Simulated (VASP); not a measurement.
The system is K2H.

```
K H
1.0
     4.45704    0.00000    0.00000
    -2.22852    3.85991    0.00000
     0.00000    0.00000    7.78506
K H
2 1
Direct
  0.33333 0.66667 0.02104
  0.66667 0.33333 0.48461
  0.33333 0.66667 0.36935
```

The cell was built by a generator and needn't be a form met in nature.

```yaml
Program: VASP 6.6.1
Task: single point
Functional: PBE
Potentials_or_basis: VASP PAW PBE potentials, release 64 (K_sv, H)
Cutoff: 520 eV
k_mesh: 7 × 7 × 4
Occupations: fermi-dirac, width 0.05 eV
Spin: no spin polarisation
```

On this cell: pressure 0.0 GPa; largest force 0.004 eV/Å; band gap on the k mesh none (metal or under the smearing width).

The same run follows on a disturbed copy (atoms moved at random, drawn with an rms of 0.05 Å):

```
K H
1.0
     4.45704    0.00000    0.00000
    -2.22852    3.85991    0.00000
     0.00000    0.00000    7.78506
K H
2 1
Direct
  0.32596 0.65470 0.01908
  0.66794 0.33746 0.48126
  0.33961 0.67746 0.36696
```

Problem. What does the disturbed cell give?

Solution. The energy (extrapolated to zero smearing) moves by +0.2 meV/atom; pressure 0.0 GPa; largest force 0.026 eV/Å; band gap on the k mesh none (metal or under the smearing width).

Forces on the atoms (eV/Å):
```
K    0.001  0.008 -0.004
K    0.005  0.017  0.009
H   -0.006 -0.025 -0.005
```

Timing: of two timed runs behind this (PBE single point; inputs of 3 atoms), the shorter took 90 s of wall time and the longer 2.5 min, on one MPI rank of AMD EPYC 9R45 (Zen 5). Launch command: `mpirun -np 1 vasp_std > vasp.out`. The hosts were shared with other jobs, which can slow a run.
